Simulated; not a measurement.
**LaAs (rocksalt): the equilibrium volume**

At what volume is LaAs (rocksalt) free of pressure?

Method: DFT PBE, scalar-relativistic, plane waves, PAW.

**1. The structure to begin with**

It takes space group Fm-3m (No. 225, cubic). Conventional cell: a = 6.145 Å, b = 6.145 Å, c = 6.145 Å, α = 90.00°, β = 90.00°, γ = 90.00°. La (site symmetry m-3m) is surrounded by 6 As at 3.07 Å. As (site symmetry m-3m) is surrounded by 6 La at 3.07 Å.

Coordinates:

```
La As
1.0
     0.00000    3.07267    3.07267
     3.07267    0.00000    3.07267
     3.07267    3.07267    0.00000
La As
1 1
Cartesian
  3.0727 3.0727 3.0727
  0.0000 0.0000 0.0000
```

**2. The first run**

input.yaml

```yaml
crystal:
  lattice:
    - [0.0, 3.0726739203, 3.0726739203]
    - [3.0726739203, 0.0, 3.0726739203]
    - [3.0726739203, 3.0726739203, 0.0]
  atoms:
    - { symbol: La, position: [0.5, 0.5, 0.5] }
    - { symbol: As, position: [0.0, 0.0, 0.0] }
basis:
  ecutwfc: 420
  ecutrho_ratio: 4
kpoints:
  mp_grid: { grid: [10, 10, 10] }
hamiltonian:
  xc: pbe
scf:
  occupations: { method: gaussian, width: 0.05 }
output:
  forces: true
  stress: true
  eigenvalues: true
```

Launch:

```console
$ dft run input.yaml --threads 8 --pin off --max-ram 15360MiB --backend cpu --events-out ev --progress --plain --runs-dir out
```

Further steps of the session: A step to a new volume; A step to a new volume.

**Question.** What will these runs give? Wanted: volume; pressure; conventional cell; gap on the mesh.

As calculated:

```
         quantity                                                                      value
           volume                                                             29.720 Å³/atom
         pressure                                                                  -0.01 GPa
conventional cell  a = 6.195 Å, b = 6.195 Å, c = 6.195 Å, α = 90.00°, β = 90.00°, γ = 90.00°
  gap on the mesh                                                               none (metal)
```

What this shows: Over the 3 runs shown the cell moved from 29.01 to 29.72 Å³/atom, a change of +2.4 %, where the pressure is zero within 0.01 GPa.

Cost: 3 timed runs behind this (PBE single point; inputs of 2 atoms) needed 0.29 to 0.3 s of wall time each, on 8 threads of AMD EPYC 9R45 (Zen 5). The hosts were shared, and the program was a development build.
